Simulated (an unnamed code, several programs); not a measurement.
An ordered 4-atom cell of ZnSnSb2 on the zincblende lattice (R3m), relaxed with PBE in the unnamed code (plane waves, PAW): the symmetry is R3m (No. 160, trigonal); a = 4.519 Å, c = 22.124 Å in the conventional setting, 32.61 Å³ an atom. Around Zn lie 4 Sb at 2.65–2.79 Å; around Sn lie 4 Sb at 2.84–2.91 Å; around Sb lie 3 Zn at 2.65 Å and 1 Sn at 2.84 Å; around Sb lie 1 Zn at 2.79 Å and 3 Sn at 2.91 Å. The cell was then scaled with its shape and fractional coordinates held, which makes it stiffer than a relaxed compression. Simulation only: spin-unpolarised, and no claim that this is the phase found in nature.

```csv
V (Å³/atom),E (meV/atom)
30.650,16.85
31.628,3.93
32.607,0.00
34.563,13.58
```

(1) Pass a cubic E = c₀ + c₁u + c₂u² + c₃u³, with u = V − 32.362 Å³, through these points.

(2) Where is the minimum, and what bulk modulus follows?

(3) Predict the energy and the pressure at the withheld volume, 33.585 Å³.

## Answers

(1) c₀ = 0.21, c₁ = -1.879, c₂ = 4.156, c₃ = -0.2469 (meV and Å³).

(2) dE/du = 0 at u = +0.231, so V₀ = 32.59 Å³. B = V₀ d²E/dV² = 32.59 × (2c₂ + 6c₃u) = 32.59 × 7.970 = 260 meV/Å³, and 1 meV/Å³ is 0.16022 GPa: 42 GPa. A third-order Birch-Murnaghan fit to all five points gives 32.60 Å³ and 41 GPa.

(3) With u = +1.223: E ≈ 3.68 meV and P = −dE/dV ≈ -1.15 GPa. The run gives 3.62 meV and, from its stress, -1.14 GPa.

Run times: 5 of the runs behind this (PBE single point; inputs of 4 atoms) took 8.1 to 9.2 s of wall time each (median 9 s), on 2 threads of Arm Neoverse V1. Launch command: `dft run input.yaml --threads 2 --pin off --max-ram 2764MiB --backend cpu --events-out ev --progress --plain --runs-dir out`. The hosts were shared, and the unnamed code was a development build.
